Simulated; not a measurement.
SiO2 as a 2H monolayer, relaxed with r2SCAN. In-plane lattice: a = 2.599 Å, b = 2.599 Å, γ = 120.0°; thickness between the outer nuclei 2.14 Å. Si is surrounded by 6 O at 1.84 Å; O is surrounded by 3 Si at 1.84 Å.

The axes x, y and z are those of this cell:
```xyz
3
Lattice="2.5990 0.0000 0.0000 -1.2995 2.2508 0.0000 0.0000 0.0000 28.1291" Properties=species:S:1:pos:R:3 pbc="T T F"
Si    0.0000    1.5005    9.0000
O     1.2995    0.7503   10.0700
O     1.2995    0.7503    7.9300
```
The sheet repeats along a and b alone.

Unstrained: The PBE gap is indirect, 3.511 eV (K to Γ), below the direct gap of 4.161 eV at M. With r2SCAN the valence top lies at K and the conduction bottom at Γ, 4.268 eV higher; the smallest vertical gap, at M, is 4.937 eV. With HSE06 the valence top lies at K and the conduction bottom at Γ, 5.344 eV higher; the smallest vertical gap, at Γ, is 5.831 eV. Meshes: PBE 12×12×1, r2SCAN 12×12×1, HSE06 9×9×1. Strains are changes of length per length, and xy shears are angles. After each strain the atoms were relaxed again with r2SCAN within the symmetry that the strain leaves, so tilts or polar shifts that break it weren't tested; points keep the names that they have in the unstrained zone. Note: simulated data, non-magnetic, for a generated structure that need not be the stable one.

(1) Estimate what uniaxial +1.5 % along y, other directions held does to the gap.

(2) Estimate what in-plane biaxial -4.0 % does to the gap.

(3) Apply xy shear, engineering strain (angle) -1.0 %. How far does the gap move, against the unstrained cell?

(4) Order the strained cells by their HSE06 gap, smallest first.
A. xy shear, engineering strain (angle) -1.0 %
B. uniaxial +1.5 % along y, other directions held
C. in-plane biaxial -4.0 %

Results:

(1) PBE: the gap goes from 3.511 to 3.296 eV (-0.215 eV); the edges go from K → Γ to Γ–K (0.98) → Γ. r2SCAN: the gap goes from 4.268 to 4.042 eV (-0.226 eV); the edges go from K → Γ to Γ–K (0.98) → Γ. HSE06: the gap goes from 5.344 to 5.112 eV (-0.232 eV); the edges go from K → Γ to Γ–K (0.98) → Γ. The r2SCAN energy rises by 3.9 meV an atom.

(2) PBE: the gap goes from 3.511 to 4.213 eV (+0.702 eV); the edges move from K → Γ to K → M. r2SCAN: the gap goes from 4.268 to 4.950 eV (+0.682 eV); the edges move from K → Γ to K → M. HSE06: the gap goes from 5.344 to 6.040 eV (+0.696 eV); the edges move from K → Γ to K → M. The r2SCAN energy rises by 77.0 meV an atom.

(3) PBE: the gap goes from 3.511 to 3.507 eV (-0.004 eV); the edges go from K → Γ to (1/3, 0.323, 0) → Γ. r2SCAN: the gap goes from 4.268 to 4.264 eV (-0.004 eV); the edges go from K → Γ to (1/3, 0.323, 0) → Γ. HSE06: the gap goes from 5.344 to 5.340 eV (-0.004 eV); the edges go from K → Γ to (1/3, 0.323, 0) → Γ. The r2SCAN energy rises by 0.7 meV an atom.

(4) B (5.11 eV), A (5.34 eV), C (6.04 eV).

Where an edge lies off the special points, it is a point of the mesh or the k point where a search put PBE's edge or least direct gap, reused for the other functionals, whose own edges may lie a little apart.

The meshes of the hybrids are coarse, so their gaps aren't converged to the digits shown.

Wall-clock times with 3 atoms in the input: PBE single point (4 runs), 2.7 to 7.1 s each; r2SCAN single point (4 runs), 6 to 16 s each; HSE06 single point (4 runs), 74 s to 2.8 min each. They ran on 4 threads of Intel Xeon Platinum 8259CL (Skylake/Cascade Lake). Launch command: `dft run input.yaml --threads 4 --pin off --max-ram 5529MiB --backend cpu --events-out ev --progress --plain --runs-dir out`. The times give a sense of scale, and aren't a controlled comparison. The hosts were shared with other jobs. The program was a development build.
